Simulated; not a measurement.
All numbers below come from DFT PBE, scalar-relativistic, plane waves, PAW. All cells share a 420 eV cutoff and Γ-centred k meshes spaced at most about 0.3 Å⁻¹ (about 0.25 or finer for metals, 2π included). No spin polarisation in the final relaxations.

All energies are static (0 K, no zero-point motion). All come from trial cells, and lower structures may exist.

Task: Order these relaxed structures of ReP3 by energy, lowest first, with the energy over the lowest of them.
A.

Space group P-6m2 (No. 187). a = 3.101 Å, b = 3.101 Å, c = 6.689 Å, α = 90.00°, β = 90.00°, γ = 120.00°
| atom | site | symmetry | x | y | z |
| --- | --- | --- | --- | --- | --- |
| Re | 1f | -6m2 | 0.6667 | 0.3333 | 0.5000 |
| P | 1c | -6m2 | 0.3333 | 0.6667 | 0.0000 |
| P | 2g | 3m. | 0.0000 | 0.0000 | 0.7523 |

B.

Space group Fm-3m (No. 225). a = 6.001 Å, b = 6.001 Å, c = 6.001 Å, α = 90.00°, β = 90.00°, γ = 90.00°
```tsv
atom	site	symmetry	x	y	z
Re	4a	m-3m	0.0000	0.0000	0.0000
P	4b	m-3m	0.5000	0.0000	0.0000
P	8c	-43m	0.2500	0.2500	0.7500
```

C.

Space group P6/mmm (No. 191). a = 5.210 Å, b = 5.210 Å, c = 2.473 Å, α = 90.00°, β = 90.00°, γ = 120.00°
| atom | site | symmetry | x | y | z |
| --- | --- | --- | --- | --- | --- |
| Re | 1b | 6/mmm | 0.0000 | 0.0000 | 0.5000 |
| P | 3g | mmm | 0.5000 | 0.0000 | 0.5000 |

D.

Space group P-6m2 (No. 187). a = 3.168 Å, b = 3.168 Å, c = 6.640 Å, α = 90.00°, β = 90.00°, γ = 120.00°
| atom | site | symmetry | x | y | z |
| --- | --- | --- | --- | --- | --- |
| Re | 1e | -6m2 | 0.6667 | 0.3333 | 0.0000 |
| P | 1f | -6m2 | 0.6667 | 0.3333 | 0.5000 |
| P | 2h | 3m. | 0.3333 | 0.6667 | 0.2468 |

Result: A (0 meV/atom), D (93 meV/atom), B (396 meV/atom), C (439 meV/atom). Forms: A P-6m2; D P-6m2; B BiF3 (D0_3) type, Fm-3m; C P6/mmm. Counting P atoms around Re (those within 1.25 times the shortest such distance or 1.15 times the sum of covalent radii; a plus sign parts nearer from farther groups): A has Re 6; D has Re 6; B has Re 8+6; C has Re 6. A holds P–P nets (shortest 2.44 Å) (bonds between like non-metal atoms; other contacts aren't counted). Even the lowest lies +0.04 eV/atom against the elements.

Spin–orbit coupling, which can matter for Re, is left out. Cells relaxed within their symmetry can be saddle points. Some structure types and database cells were kept out of the candidates from the start, so a known form may be missing.

Cost: 4 of the runs behind this (PBE cell relaxation; inputs of 4 atoms) took 23 s to 2.2 min of wall time each, on one thread of Arm Neoverse V1. Launch command: `dft run input.yaml --threads 1 --pin off --max-ram 2560MiB --backend cpu --events-out ev --progress --plain --runs-dir out`. The hosts were shared, and the program was a development build.
